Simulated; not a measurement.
Below is a relaxed structure of Sn4Bi2O. The cell was found from a proposed guess, not taken from experiment.

Computed with an electronic-structure code, DFT PBE, scalar-relativistic, plane waves, PAW. Cutoff 420 eV, Γ-centred mesh, Gaussian smearing, no spin polarisation.

```cif
data_structure
_symmetry_space_group_name_H-M 'P 1'
_symmetry_Int_Tables_number 1
_cell_length_a 3.8143
_cell_length_b 3.8143
_cell_length_c 25.7522
_cell_angle_alpha 90.000
_cell_angle_beta 90.000
_cell_angle_gamma 90.000
_cell_volume 374.68
loop_
_atom_site_label
_atom_site_type_symbol
_atom_site_fract_x
_atom_site_fract_y
_atom_site_fract_z
_atom_site_occupancy
Sn1 Sn 0.00000 0.50000 0.04610 1
Sn2 Sn 0.50000 0.00000 0.95390 1
Sn3 Sn 0.50000 0.00000 0.77441 1
Sn4 Sn 0.00000 0.50000 0.70213 1
Sn5 Sn 0.00000 0.50000 0.53867 1
Sn6 Sn 0.50000 0.00000 0.46133 1
Sn7 Sn 0.50000 0.00000 0.29787 1
Sn8 Sn 0.00000 0.50000 0.22559 1
Bi1 Bi 0.00000 0.50000 0.84426 1
Bi2 Bi 0.50000 0.00000 0.61514 1
Bi3 Bi 0.00000 0.50000 0.38486 1
Bi4 Bi 0.50000 0.00000 0.15574 1
O1 O 0.50000 0.50000 0.00000 1
O2 O 0.00000 0.00000 0.00000 1
```

The zero of energy is the elements' standard structures at the same level (O₂ as a molecule); no fitted shifts are applied. The references include grey tin.

(1) Find its symmetry and describe it.

(2) What is its formation energy per atom?

(3) Is it a metal?

## Answers

(1) P4/nmm (No. 129). Conventional cell: a = 3.814 Å, c = 25.752 Å. Around Sn on its first site lie 4 O at 2.25 Å, 4 Sn at 3.59 Å, 4 Sn at 3.81 Å and 4 Bi at 3.90 Å; Sn on its second site is surrounded by 4 Bi at 3.24 Å, 4 Sn at 3.28 Å, 4 Sn at 3.81 Å and 1 Bi at 4.10 Å; Bi on its first site is surrounded by 4 Sn at 3.24 Å, 1 Sn at 3.66 Å, 4 Bi at 3.81 Å and 4 Sn at 3.90 Å; around O lie 4 Sn at 2.25 Å and 4 O at 2.70 Å; 3 more sites not described.

(2) −0.26 eV/atom. It lies below the elements, which doesn't yet make it stable against other compounds or structures.

(3) Yes, bands cross the Fermi level on the 8×8×2 mesh.

The last run used an 8×8×2 mesh (in the run's order of axes) for its 14-atom cell and Gaussian smearing of 0.10 eV. Spin–orbit coupling, which can matter for Bi, is left out. Symmetry constrained the relaxation, so the result can be a saddle point.

Timing: 3 of the runs behind this (PBE cell relaxation; inputs of 14 atoms) took 3.1 to 11 min of wall time each, on one thread of Arm Neoverse V2. Launch command: `dft run input.yaml --threads 1 --pin off --max-ram 2560MiB --backend cpu --events-out ev --progress --plain --runs-dir out`. The hosts were shared, so the times are rough. The program was a development build.
